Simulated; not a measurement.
The cell of ZrNb2N3 is invented: species swapped into a database cell of Hf2Ga3Ni (Cm, No. 8), with Nb on the Hf sites, N on the Ga sites and Zr on the Ni sites. Its size is a rough estimate.

```
CELL_PARAMETERS angstrom
4.45219 -1.89853 0.00000
4.45219 1.89853 0.00000
-3.84509 0.00000 4.45929
ATOMIC_POSITIONS crystal
Zr 0.16797 0.16797 0.72065
Nb 0.53830 0.53830 0.28162
Nb 0.45630 0.45630 0.70249
N 0.85410 0.85410 0.32768
N 0.82262 0.82262 0.86291
N 0.16072 0.16072 0.10465
```

Level of theory: DFT PBE, scalar-relativistic, plane waves, PAW. Cutoff 420 eV, Gaussian smearing, Γ-centred meshes. Cell and atoms relax first on a coarse mesh, the cell is then made exact in the group found at 0.06 to 0.08 Å, and last on a converged mesh; the steps can't lower the symmetry of their start. No spin polarisation.

A guess keeps its type if space group and coordination stay and the shape of the cell changes little (axis ratios within about 15 %, angles within 6°); the volume may change.

Question: Does it keep its structure type, or change into something else?

Answer: It doesn't keep its type. The symmetry stays Cm (No. 8). The volume per atom grows by 13.6 %, from 12.6 to 14.3 Å³. The shortest distance goes from 2.17 Å (Zr–N) to 2.01 Å (Nb–N). Counting neighbours within 15 % of an atom's shortest distance, the start has N 3/6, Nb 11/13, Zr 4 and the end N 4/5, Nb 5, Zr 4. In detail, at the end around Zr lie 1 N at 2.05 Å, 2 N at 2.18 Å, 1 N at 2.35 Å, 3 Nb at 3.05–3.11 Å, 2 Zr at 3.11 Å and 4 Nb at 3.34–3.44 Å; around Nb on its first site lie 5 N at 2.15–2.18 Å, 5 Nb at 2.99–3.11 Å, 2 Zr at 3.11 Å and 2 Zr at 3.44 Å; around N on its first site lie 4 Nb at 2.15–2.16 Å and 1 Zr at 2.35 Å; 3 more sites not described.

```cif
data_structure
_symmetry_space_group_name_H-M 'Cm'
_symmetry_Int_Tables_number 8
_cell_length_a 10.2663
_cell_length_b 3.1067
_cell_length_c 5.6468
_cell_angle_alpha 90.000
_cell_angle_beta 108.071
_cell_angle_gamma 90.000
_cell_volume 171.21
loop_
_atom_site_label
_atom_site_type_symbol
_atom_site_symmetry_multiplicity
_atom_site_Wyckoff_symbol
_atom_site_fract_x
_atom_site_fract_y
_atom_site_fract_z
_atom_site_occupancy
Zr1 Zr 2 a 0.64485 0.50000 0.82365 1
Nb1 Nb 2 a 0.58556 0.00000 0.32477 1
Nb2 Nb 2 a 0.85065 0.50000 0.53275 1
N1 N 2 a 0.97195 0.00000 0.43708 1
N2 N 2 a 0.74694 0.00000 0.67656 1
N3 N 2 a 0.70005 0.50000 0.20519 1
```

The last run used a 10×10×6 mesh (in the run's order of axes) for its 6-atom cell and Gaussian smearing of 0.10 eV. Symmetry constrained the relaxation, so the result can be a saddle point. Another cell of the same search, in P2_1/m, lies 274 meV/atom lower, so this cell isn't the stable form at this level.

In counts of neighbours, a slash parts the counts of unlike sites.

Cost: 5 of the runs behind this (inputs of 6 to 12 atoms; 1 unconverged or failed) lasted 14 s to 3.3 min of wall time each (median 1.8 min), on one thread of Intel Xeon 6975P-C (Granite Rapids). Among them: PBE single point (6 atoms), 14 s; PBE cell relaxation (3 runs, 6 to 12 atoms), 1.8 to 3.3 min each. Launch command: `dft run input.yaml --threads 1 --pin off --max-ram 2560MiB --backend cpu --events-out ev --progress --plain --runs-dir out`. Each time covers all that its run computed. The hosts were shared, so the times are rough. The program was a development build.
